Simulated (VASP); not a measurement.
ZnSe (wurtzite): gaps by functional in VASP

```
Zn Se
1.0
     3.99978    0.00000    0.00000
    -1.99989    3.46391    0.00000
     0.00000    0.00000    6.56950
Zn Se
2 2
Direct
  0.33333 0.66667 0.00047
  0.66667 0.33333 0.50047
  0.33333 0.66667 0.37453
  0.66667 0.33333 0.87453
```

All runs share this cell. Band v is the last that the valence electrons fill when counted band by band, and c is the next. A negative gap between them is a band overlap, as in a metal.

Problem. Rank these levels of theory by the band gap that they give, smallest first.
A. LDA
B. PBE
C. PBEsol

Solution. A (1.11 eV), C (1.22 eV), B (1.34 eV).

Cost: 3 timed runs behind this (inputs of 4 atoms) took 2.1 to 2.3 min of wall time each, on one MPI rank of Intel Xeon Platinum 8488C. The hosts were shared, so the times are rough.
